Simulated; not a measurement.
A trial form of Si5P2

Level of theory: DFT PBE, scalar-relativistic, plane waves, PAW. Cutoff 420 eV, Gaussian smearing, Γ-centred meshes. Cell and atoms relax first on a coarse mesh, the cell is then made exact in the group found at 0.06 to 0.08 Å, and last on a converged mesh; the steps can't lower the symmetry of their start. No spin polarisation.

The guess for Si5P2 was proposed by analogy with related compounds (P-3m1, No. 164). Its size is a guess.

```cif
data_structure
_symmetry_space_group_name_H-M 'P-3m1'
_symmetry_Int_Tables_number 164
_cell_length_a 3.6000
_cell_length_b 3.6000
_cell_length_c 11.4500
_cell_angle_alpha 90.000
_cell_angle_beta 90.000
_cell_angle_gamma 120.000
_cell_volume 128.51
loop_
_atom_site_label
_atom_site_type_symbol
_atom_site_symmetry_multiplicity
_atom_site_Wyckoff_symbol
_atom_site_fract_x
_atom_site_fract_y
_atom_site_fract_z
_atom_site_occupancy
Si1 Si 2 d 0.33333 0.66667 0.30500 1
Si2 Si 2 c 0.00000 0.00000 0.40000 1
Si3 Si 1 a 0.00000 0.00000 0.00000 1
P1 P 2 d 0.33333 0.66667 0.10800 1
```

The zero of energy is the elements' standard structures at the same level; no fitted shifts are applied. The references include black phosphorus.

Question: What does it relax into?

Answer: The symmetry stays P-3m1 (No. 164). The volume per atom grows by 4.4 %, from 18.4 to 19.2 Å³. The shortest distance goes from 2.26 Å (Si–P) to 2.27 Å (Si–P). Conventional cell: a = 3.779 Å, c = 10.848 Å. Si on a site of symmetry 3m has 1 P at 2.27 Å and 3 Si at 2.33 Å; Si on a second site of symmetry 3m has 4 Si at 2.33–2.36 Å; around Si on a site of symmetry -3m lie 6 P at 2.47 Å; around P lie 1 Si at 2.27 Å and 3 Si at 2.47 Å.

```xyz
7
Lattice="3.7794 0.0000 0.0000 -1.8897 3.2731 0.0000 0.0000 0.0000 10.8476" Properties=species:S:1:pos:R:3 pbc="T T T"
Si    0.0000    2.1820    3.4225
Si    1.8897    1.0910    7.4251
Si    0.0000    0.0000    4.2444
Si    0.0000    0.0000    6.6032
Si    0.0000    0.0000    0.0000
P     0.0000    2.1820    1.1496
P     1.8897    1.0910    9.6980
```

Question: How does it come out in energy, and is it a metal?

Answer: The energy over the elements is +0.01 eV/atom and the gap on the 12×12×4 mesh of the 7-atom cell is 0 eV (a metal).

The formation energy is too near zero to say whether this cell lies below the elements.

The last run used Gaussian smearing of 0.10 eV. The k mesh leaves some 4 meV/atom of noise in the energy of each metallic cell. The reference form of P is held partly by dispersion forces, which this level lacks. A later test with randomly moved atoms came back to the same energy, though modes that don't fit the test's cell weren't probed. Another cell of the same search, in P-3m1, lies 52 meV/atom lower, so this cell isn't the stable form at this level.

Run times: 3 of the runs behind this (PBE cell relaxation; inputs of 7 to 14 atoms) took 20 s to 2.3 min of wall time each, on one thread of Intel Xeon at 2.5 GHz (Skylake/Cascade Lake). Launch command: `dft run input.yaml --threads 1 --pin off --max-ram 2560MiB --backend cpu --events-out ev --progress --plain --runs-dir out`. The hosts were shared, so the times are rough. The program was a development build.
